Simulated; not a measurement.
# ZrGa₃ (TiAl3-type structure)

Level of theory: DFT, PBE, scalar-relativistic, no spin polarisation; plane waves to 420 eV with PAW datasets, 3×3×7 k-mesh, Gaussian smearing of 0.05 eV. The datasets are the program's generated set soft_2.

```
CELL_PARAMETERS angstrom
-3.91796 3.91796 9.17591
3.91796 -3.91796 9.17591
1.95898 1.95898 -4.58795
ATOMIC_POSITIONS crystal
Zr 0.00000 0.00000 0.00000
Ga 0.25000 0.25000 0.00000
Ga 0.37500 0.12500 0.50000
Ga 0.12500 0.37500 0.50000
Zr 0.00000 0.50000 0.00000
Ga 0.25000 0.75000 0.00000
Ga 0.37500 0.62500 0.50000
Ga 0.12500 0.87500 0.50000
Zr 0.50000 0.00000 0.00000
Ga 0.75000 0.25000 0.00000
Ga 0.87500 0.12500 0.50000
Ga 0.62500 0.37500 0.50000
Zr 0.50000 0.50000 0.00000
Ga 0.75000 0.75000 0.00000
Ga 0.87500 0.62500 0.50000
Ga 0.62500 0.87500 0.50000
```

The compound is reported in the structure type of the start.

The cell above (space group I4/mmm at a tolerance of 0.05 Å) comes from a relaxation within its symmetry on a finer mesh. All atoms were then moved at random (spread 0.10 Å) and the cell was relaxed without symmetry.

A non-hydrostatic stress of up to 0.3 GPa remains in this cell.

Question: Is the structure a local minimum under this test?

Answer: It returns: the energy ends within 0.1 meV/atom of the undisturbed cell and space group I4/mmm is found again (tolerance 0.05 Å). The test covers only distortions that fit this cell.

| step (a selection, trial steps included) | E − E(end) (meV/atom) |
| --- | --- |
| 1 | 94.9 |
| 2 | 20.8 |
| 3 | 0.5 |
| 4 | 0.3 |
| 5 | 0.0 |
| 6 | 0.0 |

The k-mesh is coarse, so small energy differences aren't converged.

Wall times with 16 atoms in the input, where recorded: PBE single point, 30 s; PBE cell relaxation, 9.7 min. They ran on 2 threads of Arm Neoverse V2. Launch command: `dft run input.yaml --threads 2 --pin off --max-ram 2662MiB --backend cpu --events-out ev --progress --plain --runs-dir out`. The times give a sense of scale, and aren't a controlled comparison. The hosts were shared with other jobs. The program was a development build.
